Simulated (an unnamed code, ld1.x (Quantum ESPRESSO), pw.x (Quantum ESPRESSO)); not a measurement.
## Pb (Z = 82): does the ultrasoft potential hold in the solid?

* Element: Pb (Z = 82)
* Generator: ld1.x (Quantum ESPRESSO) 7.5
* Type: ultrasoft
* Functional: PBE
* Relativity: scalar-relativistic
* Frozen core: [Xe] 4f14 5d10
* Valence charge: 4
* Reference configuration: 6s2 6p2
* Partial waves: 6s (bound): rcut 1.60, rcutus 2.92 bohr; 6s channel at 1.4 Ry: rcut 1.60, rcutus 2.92 bohr; 6p (bound): rcut 2.40, rcutus 2.80 bohr; 6p channel at 0.8 Ry: rcut 2.40, rcutus 2.80 bohr; 6d channel at 0.2 Ry: rcut 2.30, rcutus 2.50 bohr
* Local potential: all-electron potential smoothed inside 1.60 bohr (lloc = -2)
* Core correction: none
* Augmentation charge: built from norm-conserving waves at rcut, not smoothed further

Atomic tests: cutoffs needed: 6 Ry and 8 Ry (the cutoffs (Ry, on a coarse ladder) from which the occupation-weighted sum of valence levels, in a spherical-Bessel basis at the reference potential, stays within 10 and 1 mRy of its value at 400 Ry); ghost test: no extra level below or beside the all-electron valence levels (s, p, d, f tested) (spherical-Bessel basis up to 400 Ry, 20 bohr box); configuration tests: 1 of 7 tests not solved or not reliable.

Crystal test: sc Pb in pw.x 7.5, no spin, 10³ k-points, Fermi–Dirac smearing 0.01 Ry, cutoffs 40/600 Ry. The reference is all-electron LAPW (unnamed code) with the same functional, mesh and smearing; V0 and B0 come from Birch–Murnaghan fits to the pressures at five volumes. Errors are pseudo minus all-electron; Δ is the rms difference of the E(V) curves that follow from these fits, minima aligned, over ±6 % about the mean V0. Mesh and smearing are coarse, so the numbers serve the comparison and aren't converged zero-temperature values; the lattice is a test structure that the element need not adopt.

| V (Å³/atom) | P all-electron (GPa) | P pseudo (GPa) |
| --- | --- | --- |
| 32.825 | 1.89 | -0.20 |
| 33.689 | 0.81 | -1.10 |
| 34.553 | -0.11 | -1.88 |
| 35.417 | -0.91 | -2.55 |
| 36.281 | -1.60 | -3.12 |

All-electron: a0 = 3.254 Å (V0 = 34.44 Å³/atom), B0 = 34.9 GPa.

Pseudopotential: mean pressure error (GPa): -1.79. The pressure does not cross zero within the volumes sampled, so no fit is given. This is a poor potential for the solid. Atomic configuration tests: 1 of 7 tests not solved or not reliable. The logarithmic derivative shows an extra or strongly shifted pseudo pole above the reference energy (d near 0.88 Ry).

Problem. At the middle volume, how do free energy and pressure move when the wave cutoff is lowered (ecutrho held at 600 Ry)?

Solution.

```
cutoff (Ry)  shift of F (meV/atom)  shift of P (GPa)
         18                   +1.8             -0.00
         24                   +0.9             -0.00
         32                   +0.3             +0.00
```

The run at the middle volume (56 k-points, 22 iterations) took about 11 s on one core of a shared host (AMD EPYC 9R45 96-Core Processor, 96 threads, 376 GiB, load 43).
